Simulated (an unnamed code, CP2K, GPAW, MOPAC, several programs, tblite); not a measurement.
## Many methods on one cell: Cs3Sb (BiF3 type)

Cs3Sb, BiF3 type, relaxed with r2SCAN in the unnamed code, was computed with several methods. It is cubic, Fm-3m (No. 225); a = 9.215 Å in the conventional setting, 48.90 Å³ an atom. Cs has 4 Cs at 3.99 Å and 4 Sb at 3.99 Å; Cs has 8 Cs at 3.99 Å; Sb has 8 Cs at 3.99 Å. All values are calculated for a non-magnetic cell, which may be hypothetical.

```cif
data_structure
_symmetry_space_group_name_H-M 'P 1'
_symmetry_Int_Tables_number 1
_cell_length_a 6.5157
_cell_length_b 6.5157
_cell_length_c 6.5157
_cell_angle_alpha 60.000
_cell_angle_beta 60.000
_cell_angle_gamma 60.000
_cell_volume 195.60
loop_
_atom_site_label
_atom_site_type_symbol
_atom_site_fract_x
_atom_site_fract_y
_atom_site_fract_z
_atom_site_occupancy
Cs1 Cs 0.25000 0.25000 0.25000 1
Cs2 Cs 0.75000 0.75000 0.75000 1
Cs3 Cs 0.50000 0.50000 0.50000 1
Sb1 Sb 0.00000 0.00000 0.00000 1
```

Gaps and times are for a single point on this cell; volume and bulk modulus come from each method's own relaxation or energy curve at fixed shape. Times are rough, from shared hosts (Arm Neoverse V1), and each method has its own mesh and cell size. A dagger marks a closed or tiny gap in a crystal that DFT finds insulating: a failure of the method or a wrong SCF state. PM7 (MOPAC) and GFN1-xTB (tblite): levels, charges or heat of formation failed a check of plausibility, so no values are given. PM6 (MOPAC), PM7 (MOPAC), GFN1-xTB (tblite), GFN2-xTB (tblite) treat a cluster of cells at its zone centre, which samples few k points: where these miss a band edge, the gap comes out too large for that reason alone. Gaps from k meshes are read at a limited set of points (mesh, symmetry points, PBE's band edges), so each method's own least gap may be somewhat smaller. xTB and the PM methods were fitted mostly to molecules, and can miss a solid's gap by electronvolts. Minimal bases can be far off for gaps. d marks a direct gap, i an indirect one (no mark: not told apart).

```tsv
method	kind	gap (eV)	own volume (Å³/atom)	bulk modulus (GPa)	atoms computed	processor time
PM7 (MOPAC)	semi-empirical	–	–	–	16	–
GFN1-xTB (tblite)	tight binding	–	–	–	16	–
GFN2-xTB (tblite)	tight binding	3.04	–	–	16	–
light PBE (260 eV and a coarse mesh)	light plane-wave	0.68 i	–	–	4	1.8 s
PM6 (MOPAC)	semi-empirical	2.74	–	–	16	–
PBE	semilocal	0.75 i	50.82	10	4	8 s
r2SCAN	semilocal	1.28 i	48.90	12	4	16 s
PBE/SZV (CP2K)	small basis	overlap 0.10†	–	–	4	–
PBE/DZVP (CP2K)	small basis	0.76 i	52.05	9	4	–
PBE/single zeta (GPAW)	small basis	0.77 i	–	–	4	–
```

Against r2SCAN (1.28 eV) and with closed or daggered gaps left aside, the nearest gap at the points sampled is that of PBE/single zeta (GPAW) (-0.51 eV) and the farthest that of GFN2-xTB (tblite) (+1.76 eV). r2SCAN is only a yardstick of convenience: semilocal gaps usually lie below measured ones, which GLLB-SC and hybrids aim to mend.

Volumes against r2SCAN's: PBE +3.9 %, PBE/DZVP (CP2K) +6.5 %.

Runs without a result: GLLB-SC (GPAW) (single point).

Spin-orbit coupling is left out, which matters wherever the heavy atoms make up the band edges.
